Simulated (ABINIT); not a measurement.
Input of an ABINIT 10.8.3 (patched build) run:

File run.py:

```python
import json, os
import numpy as np
from ase.units import GPa
from ase.calculators.abinit import Abinit, AbinitProfile
from ase.io import read

atoms = read('GaF.cif')

profile = AbinitProfile(command='abinit', pp_paths=[os.path.abspath('pseudos')])
params = dict(
    pps='pawxml', xc='PBE',
    ecut=625.8619,
    pawecutdg=1224.5124,
    pawxcdev=0,
    kptopt=1,
    ngkpt=[9, 9, 7],
    nshiftk=1,
    shiftk=[0.0, 0.0, 0.0],
    ixc=11,
    nband=14,
    occopt=3,
    tsmear=0.05,
    nstep=100,
    tolvrs=1e-09,
    prtwf=0,
    prtden=0,
)

atoms.calc = Abinit(profile=profile, directory='run', **params)
energy = atoms.get_potential_energy()
forces = atoms.get_forces()
stress = atoms.get_stress()
print(f'energy {energy:.6f} eV')
print('forces (eV/A)')
print(np.round(forces, 5))
print('stress (GPa, Voigt, tension positive)', np.round(stress / GPa, 4))
json.dump(dict(energy=energy, forces=forces.tolist(), stress=stress.tolist(), cell=atoms.cell.tolist(), frac=atoms.get_scaled_positions(wrap=False).tolist()), open('results.json', 'w'))
```

GaF.cif

```cif
data_GaF
_cell_length_a 2.88765510
_cell_length_b 2.88765510
_cell_length_c 3.91613090
_cell_angle_alpha 90.00000000
_cell_angle_beta 90.00000000
_cell_angle_gamma 90.00000000
_space_group_name_H-M_alt 'P1'
_space_group_name_Hall 'P 1'
_space_group_IT_number 1
loop_
_space_group_symop_operation_xyz
'x,y,z'
loop_
_atom_site_label
_atom_site_type_symbol
_atom_site_symmetry_multiplicity
_atom_site_Wyckoff_symbol
_atom_site_fract_x
_atom_site_fract_y
_atom_site_fract_z
_atom_site_occupancy
Ga1 Ga 1 a 0.0000000000 0.0000000000 0.0000000000 1
F1 F 1 a 0.5000000000 0.5000000000 0.5000000000 1
```

Potentials or basis: JTH PAW PBE v2.0.

Command:

```bash
$ python run.py
```

Q: Estimate the pressure.

A: -4.0 GPa.

Q: What does it give for the band gap on the k mesh?

A: 0.32 eV, indirect (least direct gap 1.57 eV).

Stress tensor (GPa, compression positive):
```
  1.15   0.00   0.00
  0.00   1.15   0.00
  0.00   0.00 -14.16
```

Caveat: an odd mesh through Γ misses points on the zone boundary, where band edges often lie. Expect the measured gap to be larger: semilocal functionals such as PBE lack the derivative discontinuity.

A run of the PBE single point behind this (2 atoms in its input) took 20 s (wall time) on one thread of Arm Neoverse V2. The host was shared with other jobs.
